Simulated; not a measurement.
## Ge: pressure and energy change per atom as volume scale varies

Results calculated with an electronic-structure code, not measured. Plane-wave DFT, scalar-relativistic PAW made under PBE with cores redone for the functional, no dispersion; the given relaxed cell is scaled uniformly, energy at zero smearing counts from the unscaled cell, pressure at the given Fermi-Dirac smearing is positive in compression.

The cell before it is scaled or strained (space group P6_3/mmc, No. 194):
```
cell vectors (Å)
   3.0925     0.0000     0.0000
  -1.5463     2.6782     0.0000
   0.0000     0.0000     4.7914
atoms (fractions of the cell vectors)
Ge  0.33333  0.66667  0.25000
Ge  0.66667  0.33333  0.75000
```

Settings of every row: spin polarised no; functional RPBE; wave cutoff 420 eV; smearing width 0.1 eV; k mesh 19x19x11.

Atom starting moment: 0 on all atoms.

Limits: the cell comes from a prototype or a list of computed structures and needn't be the stable phase.

| row | volume scale | V (Å³/atom) | pressure (GPa) | energy change per atom (meV) |
| --- | --- | --- | --- | --- |
| 1 | 0.88 | 17.461 | 10.18 | 68.27 |
| 2 | 0.92 | 18.255 | 6.08 | 28.47 |
| 3 | 0.96 | 19.048 | 2.8 | 6.92 |
| 4 | 1.04 | 20.636 | ? | ? |
| 5 | 1.08 | 21.429 | -3.67 | 19.12 |
| 6 | 1.12 | 22.223 | -5.05 | 41.07 |

Question: what pressure and energy change per atom should row 4 give?

Worked fit of pressure. Take u = (V_r/V)^(2/3) − 1 with V_r = 19.048 Å³ an atom, which is twice the finite (Eulerian) strain; such expansions in the strain, on which the Birch-Murnaghan equation of state is built, carry the rest volume and the bulk modulus. The shown rows have u = 0.05971, 0.02875, 0, -0.07552, -0.09767. Least squares give pressure = 2.803 + 106.91 × u + 274.1 × u² GPa; a straight line predicts inner rows, each left out in turn, worse (root mean square 0.72 against 0.043 GPa). The rows lie off it by 0.02, -0.02, 0.00, 0.04, -0.03. The pressure vanishes at u = -0.0283, or V = 19.89 Å³ an atom, and there the bulk modulus at fixed shape and fractions is B = −V dP/dV = (2/3)(1 + u) dP/du = 59.2 GPa. Letting shape and atoms relax would as a rule lower it, by much in layered, chain or molecular crystals. The withheld row has u = -0.05198, so the fit gives 2.803 + 106.91 × (-0.05198) + 274.1 × (-0.05198)² = -2.01 GPa.

The calculation gave -1.96 GPa. The fit lies 0.05 GPa (2.6 % of the value, 0.33 % of the column's range) below it; its largest miss of a shown row is 0.04 GPa.

Worked fit of energy change per atom. Take u = (V_r/V)^(2/3) − 1 with V_r = 19.048 Å³ an atom, which is twice the finite (Eulerian) strain; such expansions in the strain, on which the Birch-Murnaghan equation of state is built, carry the rest volume and the bulk modulus. The shown rows have u = 0.05971, 0.02875, 0, -0.07552, -0.09767. Least squares give energy change per atom = 6.948 + 502.9 × u + 8745.8 × u² meV; a straight line predicts inner rows, each left out in turn, worse (root mean square 23 against 0.31 meV). The rows lie off it by 0.11, -0.17, -0.03, 0.27, -0.19 (root mean square 0.17 meV). The withheld row has u = -0.05198, so the fit gives 6.948 + 502.9 × (-0.05198) + 8745.8 × (-0.05198)² = 4.44 meV.

The calculation gave 4.83 meV. The fit lies 0.39 meV (8.1 % of the value, 0.61 % of the column's range) below it; its largest miss of a shown row is 0.27 meV.

Timing: 7 timed runs behind this (RPBE equation of state; inputs of 2 atoms) took 4.1 to 6.5 s of wall time each (median 4.6 s), on 2 threads (processor not recorded). The program was a development build.
